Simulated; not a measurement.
## Course of a relaxation: NbP₂

Recipe of this trial structure of NbP₂: random cell by space group and Wyckoff sites (P6/mmm, No. 191). Lengths were set from tabulated atomic sizes, so they are only a guess.

```cif
data_structure
_symmetry_space_group_name_H-M 'P 1'
_symmetry_Int_Tables_number 1
_cell_length_a 5.8041
_cell_length_b 5.8041
_cell_length_c 4.1456
_cell_angle_alpha 90.000
_cell_angle_beta 90.000
_cell_angle_gamma 120.000
_cell_volume 120.95
loop_
_atom_site_label
_atom_site_type_symbol
_atom_site_fract_x
_atom_site_fract_y
_atom_site_fract_z
_atom_site_occupancy
Nb1 Nb 0.33333 0.66667 0.00000 1
Nb2 Nb 0.66667 0.33333 0.00000 1
P1 P 0.50000 0.00000 0.00000 1
P2 P 0.00000 0.50000 0.00000 1
P3 P 0.50000 0.50000 0.00000 1
P4 P 0.00000 0.00000 0.00000 1
```

Method: DFT PBE, scalar-relativistic, plane waves, PAW. Cutoff 420 eV, Gaussian smearing, Γ-centred meshes. Cell and atoms relax first on a coarse mesh and then on a finer one. In between, the cell is made exact in the group found at 0.06 Å. In metals the finer mesh still leaves noise of several meV/atom or more. The steps can't lower the symmetry of their start. No spin polarisation in the relaxation; trial moments died out in a coarse test.

Steps on the 3×3×4 mesh (6 atoms, 22 steps). The free energy counts from the last step; some steps are skipped; the plane-wave basis is renewed at times, which shifts energy and pressure.

| step | ΔF (meV/atom) | V (Å³/atom) | P (GPa) |
| --- | --- | --- | --- |
| 1 | 7394.3 | 20.16 | 124.35 |
| 3 | 3893.8 | 24.17 | 62.98 |
| 6 | 1327.6 | 30.32 | 17.91 |
| 8 | 816.2 | 31.69 | 1.90 |
| 10 | 638.9 | 29.26 | -1.24 |
| 13 | 245.3 | 24.53 | -0.83 |
| 15 | 248.9 | 23.07 | 1.71 |
| 17 | 233.0 | 23.80 | -0.01 |
| 20 | 0.6 | 25.59 | -0.34 |
| 22 | 0.0 | 25.50 | -0.02 |

The relaxed structure, after a last relaxation on the converged mesh:

```xyz
6
Lattice="8.2823 0.0000 0.0000 -4.1412 7.1727 0.0000 0.0000 0.0000 2.5860" Properties=species:S:1:pos:R:3 pbc="T T T"
Nb    0.0000    4.7818    0.0000
Nb    4.1412    2.3909    0.0000
P     4.1412    0.0000    0.0000
P    -2.0706    3.5863    0.0000
P     2.0706    3.5863    0.0000
P     0.0000    0.0000    0.0000
```

The symmetry stays P6/mmm (No. 191). The volume per atom grows by 27.0 %, from 20.2 to 25.6 Å³. The shortest distance goes from 1.68 Å (Nb–P) to 2.39 Å (Nb–P). The ratio c/a of the conventional cell changes by a factor of 0.44. The energy falls by about 7.5 eV/atom (the start's value is from the coarse mesh). Nb is surrounded by 3 P at 2.39 Å and 2 Nb at 2.59 Å; P on a site of symmetry mmm has 2 Nb at 2.39 Å and 2 P at 2.59 Å; P on a site of symmetry 6/mmm has 2 P at 2.59 Å.

```yaml
Volume_per_atom: 25.60 Å³
Density: 3.35 g/cm³
Formation_energy: +0.64 eV/atom
Gap_on_the_6×6×14_mesh_of_the_6-atom_cell: 0 eV (a metal)
```

Energies over the elements count from the elements' standard structures at the same level, with no fitted energy shifts. The references include black phosphorus.

The last run used Gaussian smearing of 0.10 eV. The reference form of P is held partly by dispersion forces, which this level lacks. Symmetry constrained the relaxation, so the result can be a saddle point. In all, the 4 runs took 2.5 min on 1 thread of AMD EPYC 7B13 (Zen 3) (shared host).
